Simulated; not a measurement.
Level of theory: DFT PBE, scalar-relativistic, plane waves, PAW. All cells share a 420 eV cutoff and Γ-centred k meshes spaced at most about 0.3 Å⁻¹ (about 0.25 or finer for metals, 2π included). No spin polarisation.

These are static total energies at zero pressure.

Question: Order these relaxed structures of Y₂SiF₂ by energy, lowest first, with the energy over the lowest of them.
1. Space group P4/mmm (No. 123), tetragonal, a = 5.803 Å, c = 4.303 Å. Y has 2 F at 2.15 Å and 2 Si at 2.90 Å; Si has 4 Y at 2.90 Å; F has 2 Y at 2.15 Å.
2. Space group P4mm (No. 99), tetragonal, a = 4.797 Å, c = 4.724 Å. Y is surrounded by 2 F at 2.42 Å, 2 F at 2.74 Å and 2 Si at 2.83 Å; Si has 1 F at 1.91 Å, 1 F at 2.82 Å and 4 Y at 2.83 Å; around F on its first site lie 4 Y at 2.42 Å; F on its second site is surrounded by 1 Si at 1.91 Å and 4 Y at 2.74 Å.
3. Space group P-3m1 (No. 164), trigonal, a = 4.062 Å, c = 6.611 Å. Y has 1 F at 2.34 Å, 3 F at 2.56 Å and 3 Si at 2.85 Å; Si is surrounded by 6 Y at 2.85 Å; F is surrounded by 1 Y at 2.34 Å, 3 Y at 2.56 Å and 3 F at 2.69 Å.

Answer: 3 (0 meV/atom), 1 (614 meV/atom), 2 (734 meV/atom). All come from invented guesses.

Cells relaxed within their symmetry can be saddle points. Some types were kept out of the candidates beforehand, so the set may lack a known form.
